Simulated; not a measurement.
All numbers below come from an electronic-structure code, DFT PBE, scalar-relativistic, plane waves, PAW. All cells share a 420 eV cutoff and Γ-centred k meshes spaced about 0.3 Å⁻¹ or finer (0.25 for metals, 2π included). No spin polarisation.

This relaxed Mg₃ZrN₂ cell comes from a structure search over trial cells.

```cif
data_structure
_symmetry_space_group_name_H-M 'P 1'
_symmetry_Int_Tables_number 1
_cell_length_a 3.2132
_cell_length_b 3.2132
_cell_length_c 10.3145
_cell_angle_alpha 90.000
_cell_angle_beta 90.000
_cell_angle_gamma 120.000
_cell_volume 92.23
loop_
_atom_site_label
_atom_site_type_symbol
_atom_site_fract_x
_atom_site_fract_y
_atom_site_fract_z
_atom_site_occupancy
Mg1 Mg 0.66667 0.33333 0.24472 1
Mg2 Mg 0.33333 0.66667 0.75528 1
Mg3 Mg 0.00000 0.00000 0.50000 1
Zr1 Zr 0.00000 0.00000 0.00000 1
N1 N 0.33333 0.66667 0.12513 1
N2 N 0.66667 0.33333 0.87487 1
```

Question: Is it a true minimum?

Answer: As far as tested, yes. The phonons on a 3×3×1 q mesh of the computed 6-atom cell show no imaginary mode. (Phonon run: 12×12×4 k mesh, Gaussian smearing of 0.10 eV.) After random moves of the atoms it relaxes back. The optical modes at Γ run from 80 to 457 cm⁻¹, and the highest mode on the mesh lies at 547 cm⁻¹. Mg on a site of symmetry 3m is surrounded by 3 N at 2.23 Å, 3 Zr at 3.13 Å and 9 Mg at 3.21–3.22 Å; Mg on a site of symmetry -3m is surrounded by 12 Mg at 3.21–3.22 Å; Zr is surrounded by 6 N at 2.26 Å, 6 Mg at 3.13 Å and 6 Zr at 3.21 Å; around N lie 3 Mg at 2.23 Å and 3 Zr at 2.26 Å.

Phonons of metals hang on the k mesh and the smearing.

Wall times, where recorded: PBE cell relaxation (6 atoms), 87 s on one thread; PBE phonon run, 14 min on 3 threads. They ran on Intel Xeon Platinum 8259CL (Skylake/Cascade Lake). Launch command of the longer: `dft run input.yaml --threads 3 --pin off --max-ram 7680MiB --backend cpu --events-out ev --progress --plain --runs-dir out`. Each time covers all that its run computed. The hosts were shared with other jobs. The program was a development build.
